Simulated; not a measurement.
Polymorphs of Zr3PdSe4

Computed with DFT PBE, scalar-relativistic, plane waves, PAW. Settings: cutoff 420 eV, Γ-centred meshes spaced at most about 0.3 Å⁻¹, and about 0.25 Å⁻¹ or finer for metals (2π included), Gaussian smearing. No spin polarisation.

Formation energies are uncorrected and refer to the elements' standard structures at the same level.

These are static total energies at zero pressure. The comparison covers the computed candidates alone. The k mesh leaves some 4 meV/atom of noise in the energy of each metallic cell. Kohn–Sham gaps at this level usually fall short of measured ones. The reference form of Se is held partly by dispersion forces, which this level lacks.

Invented guesses were relaxed alike, and ends that match in structure were merged. ΔE counts from the first row. Coordination counts Se atoms around Pd and Zr (those within 1.25 times the shortest such distance or 1.15 times the sum of covalent radii, 1.27 where that leaves under three; a plus sign parts nearer from farther groups). The ends were matched against large subsets of the Crystallography Open Database and the Materials Project, so a missing match doesn't prove that a structure is unreported.

| # | reached from | type and space group | atoms | Å³/atom | coordination | ΔE (meV/atom) | gap on mesh (eV) | in databases |
| --- | --- | --- | --- | --- | --- | --- | --- | --- |
| 1 | a cell proposed by chemical analogy | P-6m2 (No. 187) | 8 | 20.3 | Zr 6, Pd 6 | 0 | 0.00 | no match |
| 2 | Mn3Ni4Sn type (R-3m) | R-3m (No. 166) | 8 | 18.8 | Zr 8, Pd 8 | 23 | 0.09 | no match |
| 3 | a cell proposed by chemical analogy | P6_3/mmc (No. 194) | 16 | 20.2 | Zr 6, Pd 6 | 33 | 0.00 | no match |
| 4 | NbTl3S4 type (I-43m) | I-43m (No. 217) | 8 | 18.9 | Zr 8, Pd 4+4 | 104 | 0.00 | no match |
| 5 | Cu3PdAu4 type (P4/mmm) | P4/mmm (No. 123) | 8 | 19.0 | Zr 8, Pd 8 | 117 | 0.00 | no match |
| 6 | Sr3CaS4 type (Cmmm) | Cmmm (No. 65) | 8 | 20.6 | Zr 6, Pd 6 | 143 | 0.00 | no match |

The lowest: Space group P-6m2 (No. 187), hexagonal, a = 7.163 Å, c = 3.651 Å. Around Zr lie 6 Se at 2.72–2.85 Å; Pd is surrounded by 6 Se at 2.75 Å; Se on a site of symmetry mm2 has 4 Zr at 2.72 Å and 2 Pd at 2.75 Å; Se on a site of symmetry -6m2 is surrounded by 6 Zr at 2.85 Å. Its energy over the elements is −1.05 eV/atom. A negative formation energy is needed for stability but isn't enough: competing phases decide. An observed structure of this formula, if there is one, may be missing.

```cif
data_structure
_symmetry_space_group_name_H-M 'P-6m2'
_symmetry_Int_Tables_number 187
_cell_length_a 7.1626
_cell_length_b 7.1626
_cell_length_c 3.6513
_cell_angle_alpha 90.000
_cell_angle_beta 90.000
_cell_angle_gamma 120.000
_cell_volume 162.22
loop_
_atom_site_label
_atom_site_type_symbol
_atom_site_symmetry_multiplicity
_atom_site_Wyckoff_symbol
_atom_site_fract_x
_atom_site_fract_y
_atom_site_fract_z
_atom_site_occupancy
Zr1 Zr 3 j 0.01929 0.50964 0.00000 1
Pd1 Pd 1 a 0.00000 0.00000 0.00000 1
Se1 Se 3 k 0.16630 0.83370 0.50000 1
Se2 Se 1 f 0.66667 0.33333 0.50000 1
```

The second: Space group R-3m (No. 166), trigonal, a = 4.737 Å, c = 23.165 Å. Around Zr on a site of symmetry 3m lie 8 Se at 2.83–3.00 Å, 3 Pd at 3.28 Å and 3 Zr at 3.41 Å; around Zr on a site of symmetry -3m lie 8 Se at 2.75–2.85 Å and 6 Zr at 3.41 Å; Pd is surrounded by 8 Se at 2.95–3.06 Å and 6 Zr at 3.28 Å; around Se on its first site lie 5 Zr at 2.75–2.92 Å, 3 Pd at 2.95 Å and 6 Se at 3.36–3.52 Å; 1 more site not described. Counting Se atoms around Pd and Zr, the first has Zr 6, Pd 6 and the second has Zr 8, Pd 8. Cells relaxed within their symmetry can be saddle points.

```cif
data_structure
_symmetry_space_group_name_H-M 'R-3m:H'
_symmetry_Int_Tables_number 166
_cell_length_a 4.7368
_cell_length_b 4.7368
_cell_length_c 23.1654
_cell_angle_alpha 90.000
_cell_angle_beta 90.000
_cell_angle_gamma 120.000
_cell_volume 450.13
loop_
_atom_site_label
_atom_site_type_symbol
_atom_site_symmetry_multiplicity
_atom_site_Wyckoff_symbol
_atom_site_fract_x
_atom_site_fract_y
_atom_site_fract_z
_atom_site_occupancy
Zr1 Zr 6 c 0.00000 0.00000 0.25487 1
Zr2 Zr 3 b 0.33333 0.66667 0.16667 1
Pd1 Pd 3 a 0.00000 0.00000 0.00000 1
Se1 Se 6 c 0.33333 0.66667 0.28558 1
Se2 Se 6 c 0.00000 0.00000 0.13193 1
```

Some structure types and database cells were kept out of the candidates from the start, so a known form may be missing.
